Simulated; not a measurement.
Start of a relaxation of Ti3W2C5:

```cif
data_structure
_symmetry_space_group_name_H-M 'P 1'
_symmetry_Int_Tables_number 1
_cell_length_a 3.2233
_cell_length_b 3.2233
_cell_length_c 15.7289
_cell_angle_alpha 90.000
_cell_angle_beta 90.000
_cell_angle_gamma 120.000
_cell_volume 141.52
loop_
_atom_site_label
_atom_site_type_symbol
_atom_site_fract_x
_atom_site_fract_y
_atom_site_fract_z
_atom_site_occupancy
Ti1 Ti 0.00000 0.00000 0.90000 1
Ti2 Ti 0.00000 0.00000 0.10000 1
Ti3 Ti 0.00000 0.00000 0.50000 1
W1 W 0.00000 0.00000 0.30000 1
W2 W 0.00000 0.00000 0.70000 1
C1 C 0.66667 0.33333 0.00000 1
C2 C 0.66667 0.33333 0.20000 1
C3 C 0.66667 0.33333 0.40000 1
C4 C 0.66667 0.33333 0.60000 1
C5 C 0.66667 0.33333 0.80000 1
```

These are results of DFT PBE, scalar-relativistic, plane waves, PAW, not measurements. Cutoff 420 eV, Gaussian smearing, Γ-centred meshes. Cell and atoms relax first on a coarse mesh and then on a finer one. In between, the cell is made exact in the group found at 0.06 Å. In metals the finer mesh still leaves noise of several meV/atom or more. The steps can't lower the symmetry of their start. No spin polarisation.

A guess keeps its type if space group and coordination stay and the shape of the cell changes little (axis ratios within about 15 %, angles within 6°); the volume may change.

Q: Does this structure survive the relaxation?

A: It keeps its type. The symmetry stays P-6m2 (No. 187). The volume per atom shrinks by 24.7 %, from 14.2 to 10.7 Å³. The shortest distance goes from 2.44 Å (Ti–C and W–C) to 2.18 Å (W–C). The ratio c/a of the conventional cell changes by a factor of 0.96. Counting neighbours within 15 % of an atom's shortest distance, the start has C 6, Ti 6, W 6 and the end C 6, Ti 6, W 6.

The last run used a 12×12×4 mesh (in the run's order of axes) for its 10-atom cell and Gaussian smearing of 0.10 eV. These runs have no spin–orbit coupling, which can matter for W. The cell is a metal run without spin; a magnetic state may lie lower. Symmetry constrained the relaxation, so the result can be a saddle point.

Wall times with 10 atoms in the input, where recorded: PBE single point (2 runs), 11 to 60 s each; PBE cell relaxation (3 runs), 60 s to 5.1 min each. They ran on one thread of Intel Xeon at 2.5 GHz (Skylake/Cascade Lake). Launch command: `dft run input.yaml --threads 1 --pin off --max-ram 2560MiB --backend cpu --events-out ev --progress --plain --runs-dir out`. The times give a sense of scale, and aren't a controlled comparison. The hosts were shared with other jobs. The program was a development build.
